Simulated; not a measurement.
An input:

```yaml
crystal:
  lattice:
    - [1.6953679271, 0.0, 0.0]
    - [-0.8476839635, 1.4682316937, 0.0]
    - [0.0, 0.0, 6.0523248146]
  atoms:
    - { symbol: C, position: [0.3333333333, 0.6666666667, 0.25] }
    - { symbol: C, position: [0.6666666667, 0.3333333333, 0.75] }
hamiltonian:
  xc: lda
  pseudopotentials:
    kind: paw
    paw:
      C: "pseudopotentials/C.paw"
basis:
  ecutwfc: 420
  fft_grid_basis: typed
kpoints:
  mp_grid: { grid: [24, 24, 6], shift: [0, 0, 0] }
magnetization:
  spin_polarized: false
scf:
  occupations: { method: fermi_dirac, width: 0.1 }
  lower_state_search: "off"
output:
  stress: true
  write_density: true
  write_potential: true
  elf: true
  volumetric_format: npy
```

Terminal output

```
Warning: the record states the generating functional pbe (its physics header spells it `PBE`), which answers neither for hamiltonian.xc's functional nor for the lda family's — results may be inconsistent (PPs are generated against a specific XC)
Engine: dft, x86_64-unknown-linux-gnu
Pseudopotentials: kind: paw
Pseudopotential: C, paw, valence charge 4, recommended cutoff 420 eV (normal) 
Functional definition: SPW92
  exchange = slater_x
  correlation = pw_c
Crystal: 2 atoms, lattice volume = 15.065 Å³
Basis set: ecut = 420 eV, 291 PW (Γ)
Bands: 8, of which v1, the nominal top of the filled ones, is band 4 counted from 1 (3 counted from 0)
Symmetry: 24 space group operations
Space group: P63/mmc (ITA 194), of the structure as read, at distance tolerance 2.5e-5 Å
k-points: 244 of 3456
Non-local potential: C, projectors of the file, l = 0: 2, l = 1: 2, l = 2: 1
PAW form: soft (Blöchl's): semilocal exchange-correlation on the pseudo side does not see the compensation charge
PAW frozen core: C, regenerated for the run's functional, and the local potential with it (the file was generated under x = pbe(κ = 0.804, μ = 0.2195149727645171), c = pbe(β = 0.06672455060314922))
PAW one-centre angular grid: C, 110 points (default); XC on 64 Gauss nodes
Initial density: superposition of atomic densities (neutral atoms: chi_scale 0, normalization atom), corrected by the library's trained network
Initial wavefunctions: pseudopotential atomic-orbital guess
Functional: x = slater, c = lda
SCF iter   1: F=—  HF=-478.095683 eV  |F-HF|=—  |Δ(HF+E_count)|=         —  Δρ=1.17e-2  dr2=1.51e-2  ethr=1.77e-3  ⟨swp⟩=4.5  Hψ=12764  notcnv=0
SCF iter   2: F=—  HF=-478.092220 eV  |F-HF|=—  |Δ(HF+E_count)|=   3.46e-3  Δρ=6.94e-3  dr2=6.13e-3  ethr=1.89e-4  ⟨swp⟩=1.0  Hψ=3904  notcnv=0
SCF iter   3: F=—  HF=-478.090044 eV  |F-HF|=—  |Δ(HF+E_count)|=   2.18e-3  Δρ=5.71e-4  dr2=7.57e-5  ethr=7.66e-5  ⟨swp⟩=2.5  Hψ=2891  notcnv=0
SCF iter   4: F=—  HF=-478.090008 eV  |F-HF|=—  |Δ(HF+E_count)|=   3.53e-5  Δρ=1.91e-4  dr2=5.17e-6  ethr=9.46e-7  ⟨swp⟩=2.3  Hψ=2838  notcnv=0
SCF iter   5: F=—  HF=-478.090006 eV  |F-HF|=—  |Δ(HF+E_count)|=   2.09e-6  Δρ=4.21e-5  dr2=2.68e-7  ethr=6.46e-8  ⟨swp⟩=2.0  Hψ=2715  notcnv=0
SCF iter   6: F=-478.090006 eV  HF=-478.090006 eV  |F-HF|=5.89e-11  |Δ(HF+E_count)|=   1.13e-7  Δρ=6.17e-7  dr2=8.53e-11  ethr=1.25e-9  ⟨swp⟩=8.2  Hψ=10973  notcnv=0
the search or the solves at the SCF's close seem to have found levels that the self-consistency loop had missed (the run counts 1). By its estimate they hold under 1e-12 electrons; where the run keeps them, the occupations were computed again with them
SCF 1 converged in 6 iterations: F = -478.090006 eV  dr2 = 8.53e-11
SCF converged after 6 iterations
Free energy (F): -478.090006 eV
Harris-Foulkes:  -478.090006 eV  (|F-HF|=5.89e-11)
Internal energy: -478.069793 eV  (E = F + TS)
E sigma→0 (E₀):  -478.079899 eV
Entropy (-TS):   -0.020214 eV (-10.107 meV/atom)
Fermi energy:    9.873361 eV
--- Per-component energies (eV) ---
  E_band       = 4.079229
  E_kinetic    = 174.147842
  E_local      = -210.161261  (includes V_loc(G=0)·N_el)
  E_nonlocal   = 55.707502
  E_hartree    = 56.893406
  E_xc         = -94.035063
  E_vxc        = -116.847029  (∫ρ·V_xc dr)
  E_paw        = -181.472030  (= ΣΔE_a)
  E_vpaw       = -12.554531  (= ΣTr[D̂ρ^β])
  E_aug_tail   = 0.000011  (compensation charges beyond the density's cutoff)
  E_ewald      = -279.275864
  E_core_change = 0.125665  (= ΣΔE_core)
  E_smearing   = -0.020214  (= −TS)
  E_closure    = 0.000000  (closes the sum)
  Σ components = -478.090006   (vs F -478.090006, Δ=0.00e0)
--- Stress (GPa, compression-positive) ---
       -1.585552      -0.000000       0.000000
       -0.000000      -1.585552       0.000000
        0.000000       0.000000      -0.023597
  P = ⅓ Tr σ = -1.0649 GPa (-10.649 kbar)
--- Band table (eV; the first three rows and the last of 244) ---
  k-point 0: bands = ["-12.0439", "-11.4498", "-0.6055", "2.6891", "13.7371", "22.7975", "26.3299", "26.3299"]
  k-point 1: bands = ["-12.0081", "-11.4943", "-0.4258", "2.3979", "14.2517", "21.8189", "26.3301", "26.3301"]
  k-point 2: bands = ["-11.9079", "-11.6120", "0.0832", "1.6829", "15.6338", "19.7687", "26.3314", "26.3314"]
  k-point 243: bands = ["3.5505", "3.5505", "3.5529", "3.5529", "10.5752", "10.5752", "14.3428", "14.3428"]
```

The run behind this (2 atoms in its input) took 0.75 s (wall time) on 2 threads (processor not recorded). The program was a development build.
